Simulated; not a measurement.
## Kick test of a cell of LuN

The cell was reached from a generator's guess, though it ends in a space group that the part of the Crystallography Open Database at hand lists for this formula.

Method: DFT PBE, scalar-relativistic, plane waves, PAW. Plane waves to 420 eV, a k mesh through Γ of 16×16×16 on the computed 2-atom cell and Gaussian smearing (0.10 eV); no spin polarisation.

The cell below (2 atoms, space group Fm-3m (No. 225)) is relaxed within its symmetry.

```
CELL_PARAMETERS angstrom
0.00000 2.38100 2.38100
2.38100 0.00000 2.38100
2.38100 2.38100 0.00000
ATOMIC_POSITIONS crystal
Lu 0.50000 0.50000 0.50000
N 0.00000 0.00000 0.00000
```

For the test a repeat of it with 4 atoms (edges 3.37, 3.37, 5.83 Å) was strained at random (σ = 1.5 % a component), the atoms were moved at random (σ = 0.15 Å), and all was relaxed again on a coarse 8×8×8 mesh (in the run’s order of axes) with 0.20 eV smearing, with no symmetry imposed.

Question: Is the structure stable against such a distortion?

Answer: It returns, within 1 meV/atom of the unmoved cell on that mesh and with the same symmetry when read at 0.1 Å. No instability shows in this cell; modes of other wave vectors, which need another repeat, aren't tested.

Wall times, where recorded: PBE single point (4 atoms), 7 s; PBE cell relaxation (2 runs, 2 to 4 atoms), 23 s to 8.5 min each. They ran on one thread of Arm Neoverse V1. Each time covers all that its run computed. The hosts were shared, and the program was a development build.
